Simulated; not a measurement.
input.yaml

```yaml
crystal:
  lattice:
    - [4.2595574003, 0.0, 0.0]
    - [-2.1297787001, 3.6888849176, 0.0]
    - [0.0, 0.0, 2.6303789049]
  atoms:
    - { symbol: Ir, position: [1.0, 1.0, 0.0] }
    - { symbol: Ir, position: [0.3333333333, 0.6666666667, 0.5] }
    - { symbol: Ir, position: [0.6666666667, 0.3333333333, 0.5] }
hamiltonian:
  xc: pbe
  pseudopotentials:
    kind: paw
    paw:
      Ir: "pseudopotentials/Ir.paw"
basis:
  ecutwfc: 420
  fft_grid_basis: typed
kpoints:
  mp_grid: { grid: [9, 9, 13], shift: [0, 0, 0] }
magnetization:
  spin_polarized: false
scf:
  occupations: { method: fermi_dirac, width: 0.1 }
  lower_state_search: "off"
output:
  stress: true
```

Terminal output

```
Engine: dft, x86_64-unknown-linux-gnu
Pseudopotentials: kind: paw
Pseudopotential: Ir, paw, valence charge 17, recommended cutoff 420 eV (normal) 
Functional definition: PBE
  parameter kappa = 0.804
  parameter beta = 0.06672455060314922
  exchange = pbe_x(kappa = kappa, mu = beta*pi^2/3)
  correlation = pbe_c(beta = beta)
Crystal: 3 atoms, lattice volume = 41.331 Å³
Basis set: ecut = 420 eV, 795 PW (Γ)
Bands: 31, of which v1, the nominal top of the filled ones, is band 26 counted from 1 (25 counted from 0)
Symmetry: 24 space group operations
Space group: P6/mmm (ITA 191), of the structure as read, at distance tolerance 3.5e-5 Å
k-points: 84 of 1053
Non-local potential: Ir, projectors of the file, l = 0: 3, l = 1: 2, l = 2: 2, l = 3: 1
PAW form: soft (Blöchl's): semilocal exchange-correlation on the pseudo side does not see the compensation charge
PAW one-centre angular grid: Ir, 590 points (default); XC on 64 Gauss nodes
Initial density: superposition of atomic densities (neutral atoms: chi_scale 0, normalization atom), corrected by the library's trained network
Initial wavefunctions: pseudopotential atomic-orbital guess
Functional: x = pbe(κ = 0.804, μ = 0.2195149727645171), c = pbe(β = 0.06672455060314922)
SCF iter   1: F=—  HF=-35804.664089 eV  |F-HF|=—  |Δ(HF+E_count)|=         —  Δρ=9.37e-3  dr2=1.87e-2  ethr=1.77e-3  ⟨swp⟩=5.2  Hψ=9102  notcnv=0
SCF iter   2: F=—  HF=-35804.667412 eV  |F-HF|=—  |Δ(HF+E_count)|=   3.32e-3  Δρ=5.74e-3  dr2=1.10e-2  ethr=3.67e-5  ⟨swp⟩=1.7  Hψ=3559  notcnv=0
SCF iter   3: F=—  HF=-35804.668126 eV  |F-HF|=—  |Δ(HF+E_count)|=   7.15e-4  Δρ=6.02e-4  dr2=1.80e-4  ethr=2.15e-5  ⟨swp⟩=1.7  Hψ=3328  notcnv=0
SCF iter   4: F=—  HF=-35804.668095 eV  |F-HF|=—  |Δ(HF+E_count)|=   3.16e-5  Δρ=3.08e-4  dr2=3.77e-5  ethr=3.52e-7  ⟨swp⟩=2.0  Hψ=4116  notcnv=0
SCF iter   5: F=—  HF=-35804.668081 eV  |F-HF|=—  |Δ(HF+E_count)|=   1.36e-5  Δρ=3.99e-5  dr2=2.74e-7  ethr=7.39e-8  ⟨swp⟩=2.5  Hψ=4220  notcnv=0
SCF iter   6: F=-35804.668081 eV  HF=-35804.668081 eV  |F-HF|=5.38e-10  |Δ(HF+E_count)|=   2.55e-8  Δρ=4.47e-6  dr2=2.18e-9  ethr=1.96e-10  ⟨swp⟩=4.0  Hψ=8444  notcnv=0
SCF 1 converged in 6 iterations: F = -35804.668081 eV  dr2 = 2.18e-9
SCF converged after 6 iterations
Free energy (F): -35804.668081 eV
Harris-Foulkes:  -35804.668081 eV  (|F-HF|=5.38e-10)
Internal energy: -35804.531867 eV  (E = F + TS)
E sigma→0 (E₀):  -35804.599974 eV
Entropy (-TS):   -0.136214 eV (-45.405 meV/atom)
Fermi energy:    26.703774 eV
--- Per-component energies (eV) ---
  E_band       = -207.311860
  E_kinetic    = 1878.125018
  E_local      = -3129.778519  (includes V_loc(G=0)·N_el)
  E_nonlocal   = 219.742189
  E_hartree    = 1213.002288
  E_xc         = -806.702265
  E_vxc        = -904.071527  (∫ρ·V_xc dr)
  E_paw        = -27671.564137  (= ΣΔE_a)
  E_vpaw       = -697.332208  (= ΣTr[D̂ρ^β])
  E_aug_tail   = 0.000185  (compensation charges beyond the density's cutoff)
  E_ewald      = -7507.356629
  E_smearing   = -0.136214  (= −TS)
  E_closure    = -0.000000  (closes the sum)
  Σ components = -35804.668081   (vs F -35804.668081, Δ=0.00e0)
--- Stress (GPa, compression-positive) ---
       34.495761      -0.000000       0.000000
        0.000000      34.495761       0.000000
        0.000000       0.000000      30.038102
  P = ⅓ Tr σ = 33.0099 GPa (330.099 kbar)
```

Launched by

```sh
dft run input.yaml --threads 1 --pin off --max-ram 3584MiB --backend cpu --events-out ev --progress --plain --runs-dir out
```

On 1 thread of Intel(R) Xeon(R) Platinum 8259CL CPU @ 2.50GHz (Skylake/Cascade Lake) (shared host) this took about 6.6 s of wall time and 6 s of CPU time.
